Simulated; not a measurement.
MgCl2 in the fluorite structure at its r2SCAN geometry, run in a PAW code at 2 levels of theory. Spin-unpolarised throughout. Whether this structure exists isn't addressed.

The r2SCANh input:
```yaml
crystal:
  lattice:
    - [0.0, 3.1663960238, 3.1663960238]
    - [3.1663960238, 0.0, 3.1663960238]
    - [3.1663960238, 3.1663960238, 0.0]
  atoms:
    - { symbol: Mg, position: [0.0, 0.0, 0.0] }
    - { symbol: Cl, position: [0.25, 0.25, 0.25] }
    - { symbol: Cl, position: [0.75, 0.75, 0.75] }
kpoints:
  mp_grid: { grid: [6, 6, 6] }
  band_path:
    path:
      - [0.0, 0.0, 0.0]
      - [0.5, 0.0, 0.5]
      - [0.625, 0.25, 0.625]
      - [0.375, 0.375, 0.75]
      - [0.5, 0.5, 0.5]
      - [0.5, 0.25, 0.75]
      - [0.0, 0.5, 0.5]
    npoints: 1
hamiltonian:
  xc: r2scanh
scf:
  occupations: { method: fixed }
  n_extra_bands: 4
output:
  forces: true
  stress: true
  eigenvalues: true
```

Main results, then, where recorded, the levels near the gap in eV from the Fermi energy (columns number the bands from 0), one row a point of the path (Γ, X, U, K, L, W, X):
```
Crystal: 3 atoms, lattice volume = 63.493 Å³
Symmetry: 48 space group operations
Space group: Fm-3m (ITA 225)
```
```
Basis set: ecut = 500 eV, 1639 PW (Γ)
k-points: 16 of 216
SCF 1 stopped early in 3 iterations: F = -4098.890360 eV  dr2 = 2.89e-4
SCF 2 converged in 6 iterations: F = -4098.681433 eV  dr2 = 7.49e-8
hybrid outer 1: dexx = +1.392e-4 eV, tail = 7.08e-7 eV
SCF 3 converged in 2 iterations: F = -4098.681435 eV  dr2 = 4.91e-9
hybrid outer 2: dexx = +1.086e-9 eV, tail = 1.05e-8 eV, Δε = 6.09e-4 eV
Free energy (F): -4098.681435 eV
Fermi energy:    3.216481 eV
--- Stress (GPa, compression-positive) ---
       -0.234044       0.000000       0.000000
        0.000000      -0.234044       0.000000
        0.000000       0.000000      -0.234044
  P = ⅓ Tr σ = -0.2340 GPa (-2.340 kbar)
```
```tsv
band_8	band_9	band_10	band_11	band_12	band_13	band_14
-3.097	-0.979	-0.979	-0.979	4.822	7.260	7.260
-3.932	-0.470	-0.470	0.000	5.114	8.509	10.667
-3.609	-1.126	-0.976	-0.144	6.094	9.236	9.689
-3.609	-1.126	-0.976	-0.144	6.094	9.236	9.689
-2.452	-2.452	-2.298	-2.298	7.220	9.204	10.061
-2.429	-2.429	-0.306	-0.182	6.539	8.123	10.159
-3.932	-0.470	-0.470	0.000	5.114	8.509	10.667
```

The r2SCANh gap is indirect, 4.82 eV (X to Γ), below the direct gap of 5.11 eV at X.

Problem. In the first input these blocks are replaced (the band path and keys that only write files left aside):
```yaml
hamiltonian:
  xc: hse06
```
What comes out?

Solution.
```
Basis set: ecut = 420 eV, 1243 PW (Γ)
k-points: 16 of 216
SCF 1 stopped early in 2 iterations: F = -4087.408562 eV  dr2 = 1.10e-4
Exchange kernel: α = 0.2500, screened, ω = 0.2079 Å⁻¹, Wigner–Seitz truncation, v(0) = 1046.8844 eV·Å³, q-mesh 6×6×6
SCF 2 stopped early in 5 iterations: F = -4089.193984 eV  dr2 = 1.70e-6
hybrid outer 1: dexx = +4.191e-3 eV, tail = 3.06e-5 eV
SCF 3 converged in 3 iterations: F = -4089.193937 eV  dr2 = 1.03e-9
hybrid outer 2: dexx = +9.352e-8 eV, tail = 1.08e-8 eV, Δε = 3.23e-3 eV
Free energy (F): -4089.193937 eV
Fermi energy:    3.123418 eV
--- Stress (GPa, compression-positive) ---
       -0.163934       0.000000       0.000000
        0.000000      -0.163934       0.000000
        0.000000       0.000000      -0.163934
  P = ⅓ Tr σ = -0.1639 GPa (-1.639 kbar)
```
```tsv
band_8	band_9	band_10	band_11	band_12	band_13	band_14
-3.160	-0.998	-0.998	-0.998	4.594	7.240	7.240
-4.021	-0.477	-0.477	0.000	5.051	8.332	10.683
-3.690	-1.152	-0.992	-0.146	6.000	9.300	9.522
-3.690	-1.152	-0.992	-0.146	6.000	9.300	9.522
-2.507	-2.507	-2.339	-2.339	7.039	9.310	9.988
-2.483	-2.483	-0.312	-0.183	6.395	8.240	10.003
-4.021	-0.477	-0.477	0.000	5.051	8.332	10.683
```
The HSE06 gap is indirect, 4.59 eV (X to Γ), below the direct gap of 5.05 eV at X. The mean stress, -0.2 GPa, is small, and the program warns that its thresholds are loose for a hybrid's stress.

Totals of different functionals can't be compared.

The meshes of the hybrids are coarse, so their gaps aren't converged to the digits shown.

Run times: 5 timed runs behind this (inputs of 3 atoms) took 1.4 to 75 s of wall time each (median 5.5 s), on 2 threads of Arm Neoverse V2. Among them: r2SCAN relaxation, 5.5 s; HSE06 single point, 48 s; r2SCANh single point, 75 s. Launch command: `dft run input.yaml --threads 2 --pin off --max-ram 2211MiB --backend cpu --events-out ev --progress --plain --runs-dir out`. Each time covers all that its run computed. The hosts were shared with other jobs. The program was a development build.
